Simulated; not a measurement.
Run this with the program's Python interface and show what comes out.

`latl_prototypes.py`:
```python
"""Relaxed energies of LaTl in several structure types."""

import csv
import warnings

import dft as az
import numpy as np
import spglib


def cscl(first, second, a):
    return (
        az.Lattice.cubic(a)
        .space_group(221)
        .atom(first, (0, 0, 0))
        .atom(second, (0.5, 0.5, 0.5))
    )


def nias(first, second, a):
    return (
        az.Lattice.from_parameters(a, a, 1.6 * a, alpha=90, beta=90, gamma=120)
        .space_group(194)
        .atom(first, (0, 0, 0))
        .atom(second, (1 / 3, 2 / 3, 0.25))
    )


def rocksalt(first, second, a):
    return (
        az.Lattice.fcc(a)
        .space_group(225)
        .atom(first, (0, 0, 0))
        .atom(second, (0.5, 0.5, 0.5))
        .primitive()
    )


def compute(name, crystal, relax=True):
    calc = (
        crystal.calculation()
        .functional(az.Functional.PBESOL)
        .basis(450)  # plane waves up to this kinetic energy
        .scf(tolerance=1e-08)
        .kpoints(spacing=0.33)
        .occupations("fermi_dirac", width=0.1)
        .stress()  # GPa
        .band_table()
    )
    if relax:
        calc = calc.relax(force_tolerance=0.02, cell=True)
    return calc.run(threads=1, pin="off")

def bulk_modulus(name, outcome, step=0.01):
    # B = -V dP/dV from the pressures of two uniformly scaled cells, atoms held at their fractions
    pressure = []
    for factor in (1 - step, 1.0, 1 + step):
        cell = az.Crystal(lattice=az.Lattice.of(outcome.lattice.cell_ang * factor ** (1 / 3)))
        for site in outcome.report["lattice"]["sites"]:
            cell = cell.atom(site["symbol"], site["position_frac"])
        pressure.append(np.trace(compute(name, cell, relax=False).report["stress_gpa"]) / 3)
    slope, bend = (pressure[0] - pressure[2]) / (2 * step), abs(pressure[0] + pressure[2] - 2 * pressure[1])
    # a jump of mesh or basis between the cells shows as a kink: no modulus then
    return float(slope) if bend < 12 * step**2 * abs(slope) + 0.15 and abs(pressure[1]) < 1.5 else float("nan")

def relaxed_twice(name, crystal):
    # the second pass draws mesh and plane waves anew for the relaxed cell
    first = compute(name, crystal)
    again = az.Crystal(lattice=az.Lattice.of(first.lattice.cell_ang))
    for site in first.report["lattice"]["sites"]:
        again = again.atom(site["symbol"], site["position_frac"])
    return compute(name, again)


def space_group(outcome):
    sites = outcome.report["lattice"]["sites"]
    kinds = sorted({site["symbol"] for site in sites})
    cell = (outcome.lattice.cell_ang, [site["position_frac"] for site in sites], [kinds.index(site["symbol"]) for site in sites])
    return spglib.get_spacegroup(cell, symprec=0.01)


def volume_per_atom(outcome):
    return abs(np.linalg.det(outcome.lattice.cell_ang)) / len(outcome.lattice.sites)


def pressure_gpa(outcome):
    return float(np.trace(outcome.report["stress_gpa"]) / 3)


def main() -> None:
    # a is a first guess in angstrom
    warnings.simplefilter("ignore", az.DeckWarning)

    phases = {}
    phases["CsCl"] = cscl("La", "Tl", 3.94)
    phases["NiAs"] = nias("La", "Tl", 4.53)
    phases["rocksalt"] = rocksalt("La", "Tl", 6.4)

    done = {name: relaxed_twice(name, crystal) for name, crystal in phases.items()}

    energy = {name: o.report["energy_sigma0_ev"] / len(o.lattice.sites) for name, o in done.items()}
    lowest = min(energy.values())
    rows = [(name, len(o.lattice.sites), 1000 * (energy[name] - lowest), space_group(o), volume_per_atom(o), pressure_gpa(o), bulk_modulus(name, o)) for name, o in done.items()]
    rows.sort(key=lambda row: row[2])
    with open("prototypes.csv", "w", newline="") as handle:
        writer = csv.writer(handle)
        writer.writerow(["phase", "atoms", "dE (meV/atom)", "space group", "V (A^3/atom)", "P (GPa)", "B (GPa)"])
        writer.writerows([round(v, 4) if isinstance(v, float) else v for v in row] for row in rows)
    print(open("prototypes.csv").read())
    print("lowest in energy:", rows[0][0])


if __name__ == "__main__":
    main()
```

```console
$ python latl_prototypes.py
phase,atoms,dE (meV/atom),space group,V (A^3/atom),P (GPa),B (GPa)
CsCl,2,0.0,Pm-3m (221),30.166,-0.0064,53.8671
NiAs,4,233.0006,P6_3/mmc (194),30.0909,-0.0036,42.2428
rocksalt,2,342.8522,Fm-3m (225),34.6819,0.009,44.986

lowest in energy: CsCl
```

Notes:
- For the metals among these phases the mesh is modest: differences between phases can be off by up to 40 meV an atom.
- The program warned that this SCF threshold is loose for forces or stresses.
- Pressure is positive in compression.
- Spin-orbit coupling, which matters for elements this heavy, is left out.
- The cells are built on prototypes, so most aren't the phase found in nature. Rows bear the name of their start, and a relaxation keeps or raises the symmetry. Differences under about 40 meV an atom lie within the error of mesh and functional.
- The script silences the warnings on its input, which a real study should read.
- Finished in 3.8 min on 1 thread of Arm Neoverse N1, with other jobs on the host, peak memory 0.53 GiB.
